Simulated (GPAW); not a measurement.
Write an ASE script for GPAW 26.7.0 that does the following.

- Task: band structure
- Functional: SCAN
- Potentials or basis: GPAW PAW data sets (gpaw-data 1.2.1)
- Cutoff: 800 eV
- Basis: pw
- k mesh: 6 × 6 × 5
- Occupations: fermi-dirac, width 0.05 eV
- Spin: no spin polarisation
- Maxiter: 150
- Band path: GXMGZRAZ,XR,MA
- Band points: 80

Crystal: CuO.

```
CELL_PARAMETERS angstrom
3.42205 0.00000 0.00000
0.00000 3.42205 0.00000
0.00000 0.00000 4.26046
ATOMIC_POSITIONS crystal
Cu 0.00000 0.50000 0.00000
Cu 0.50000 0.00000 0.50000
O 0.00000 0.00000 0.25000
O 0.00000 0.00000 0.75000
```

Measurements of this composition are mostly on another form, of space group No. 15.

The input as run:

run.py

```python
from ase import Atoms
from ase.dft.bandgap import bandgap
from ase.io import write
from ase.units import GPa
from gpaw import GPAW, PW

atoms = Atoms(['Cu', 'Cu', 'O', 'O'],
              cell=[[3.42205097, 0.0, 0.0],
                    [0.0, 3.42205097, 0.0],
                    [0.0, 0.0, 4.26046148]],
              scaled_positions=[[0.0, 0.5, 0.0],
                                [0.5, 0.0, 0.5],
                                [0.0, 0.0, 0.25],
                                [0.0, 0.0, 0.75]],
              pbc=True)

calc = GPAW(mode=PW(800),
            xc='MGGA_X_SCAN+MGGA_C_SCAN',
            kpts={'size': (6, 6, 5), 'gamma': True},
            occupations={'name': 'fermi-dirac', 'width': 0.05},
            nbands=33,
            convergence={'density': 1e-05, 'energy': 1e-05},
            maxiter=150,
            txt='gpaw.txt')
atoms.calc = calc
energy = atoms.get_potential_energy()
forces = atoms.get_forces()
stress = atoms.get_stress()
calc.write('gs.gpw')
write('result.traj', atoms)
print(f'Energy: {energy:.6f} eV')
print('Forces (eV/A):')
print(forces.round(4))
print('Stress (GPa):', (stress / GPa).round(3))
print('Fermi level:', round(calc.get_fermi_level(), 4), 'eV')
print(f'Gap: {bandgap(calc)[0]:.4f} eV, direct: {bandgap(calc, direct=True)[0]:.4f} eV')

path = atoms.cell.bandpath('GXMGZRAZ,XR,MA', npoints=80, eps=1e-4)
bs_calc = calc.fixed_density(kpts=path, symmetry='off', nbands=47,
                             convergence={'bands': 'CBM+6.0', 'eigenstates': 1e-6}, txt='bands.txt')
bs = bs_calc.band_structure()
bs.write('bs.json')
print(f'Gap on the path: {bandgap(bs_calc)[0]:.4f} eV')
```

Potentials or basis: GPAW PAW data sets (gpaw-data 1.2.1), pw.

Run with:

```sh
$ OMP_NUM_THREADS=1 python run.py
```

It gave:

| Quantity | Value |
| --- | --- |
| Pressure | -7.6 GPa |
| Band gap along the path | none (metal or under the smearing width) |

Caveat: with this Cu data set, volumes or pressures lay over 1.5 % or 2 GPa off other programs in two to four cells of ten; the PAW data sets were made with another functional, which shifts forces and pressure a little; the run has no spin polarisation; semilocal functionals often make such compounds metallic where correlation or magnetic order opens a gap, which also shifts bond lengths.

It took 10 min on 1 thread of Intel(R) Xeon(R) Platinum 8259CL CPU @ 2.50GHz (Skylake/Cascade Lake), with other jobs on the host, peak memory 0.58 GiB.
